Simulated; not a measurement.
Method: DFT PBE, scalar-relativistic, plane waves, PAW. Settings: cutoff 420 eV, Γ-centred meshes spaced at most about 0.3 Å⁻¹, and about 0.25 Å⁻¹ or finer for metals (2π included), Gaussian smearing. No spin polarisation.

Each guess is relaxed in cell and atoms at zero pressure, on a coarse mesh first where it starts far from rest and then on a converged one. The steps can't lower the symmetry of the start, but it can rise. Energies are static (0 K, no zero-point motion).

Two unrelaxed guesses for Sn₃Te:

A.

```yaml
crystal:
  lattice:
    - [-3.21995, 3.21995, 3.21995]
    - [3.21995, -3.21995, 3.21995]
    - [3.21995, 3.21995, -3.21995]
  atoms:
    - { symbol: Sn, position: [0.00000, 0.50000, 0.50000] }
    - { symbol: Sn, position: [0.50000, 0.00000, 0.50000] }
    - { symbol: Sn, position: [0.50000, 0.50000, 0.00000] }
    - { symbol: Te, position: [0.00000, 0.00000, 0.00000] }
```

B.

```yaml
crystal:
  lattice:
    - [6.08742, 0.00000, 0.00000]
    - [0.00000, 6.08742, 0.00000]
    - [0.00000, 0.00000, 6.08742]
  atoms:
    - { symbol: Sn, position: [0.25000, 0.00000, 0.50000] }
    - { symbol: Sn, position: [0.75000, 0.00000, 0.50000] }
    - { symbol: Sn, position: [0.00000, 0.50000, 0.25000] }
    - { symbol: Sn, position: [0.00000, 0.50000, 0.75000] }
    - { symbol: Sn, position: [0.50000, 0.75000, 0.00000] }
    - { symbol: Sn, position: [0.50000, 0.25000, 0.00000] }
    - { symbol: Te, position: [0.00000, 0.00000, 0.00000] }
    - { symbol: Te, position: [0.50000, 0.50000, 0.50000] }
```

Question: Do they relax into the same structure? If not, which is lower?

Answer: No. A ends lower, by 199 meV/atom. A: Im-3m at 33.4 Å³/atom → Im-3m at 30.6 Å³/atom; B: Pm-3n at 28.2 Å³/atom → Pm-3n (A15 type) at 29.4 Å³/atom. Counting Sn atoms around Te (those within 1.25 times the shortest such distance or 1.15 times the sum of covalent radii, 1.27 where that leaves under three; the shortest distance is added where it exceeds 1.18 times the sum of covalent radii), the end of A has Te 6 and the end of B has Te 12 from 3.5 Å. End of A. Conventional cell: a = 6.257 Å. Sn is surrounded by 2 Te at 3.13 Å and 4 Sn at 3.13 Å; around Te lie 6 Sn at 3.13 Å. End of B. Conventional cell: a = 6.173 Å. Sn has 2 Sn at 3.09 Å, 4 Te at 3.45 Å and 8 Sn at 3.78 Å; Te is surrounded by 12 Sn at 3.45 Å.

Ends held by symmetry can be saddle points. Spin–orbit coupling, which can matter for Te, is left out.
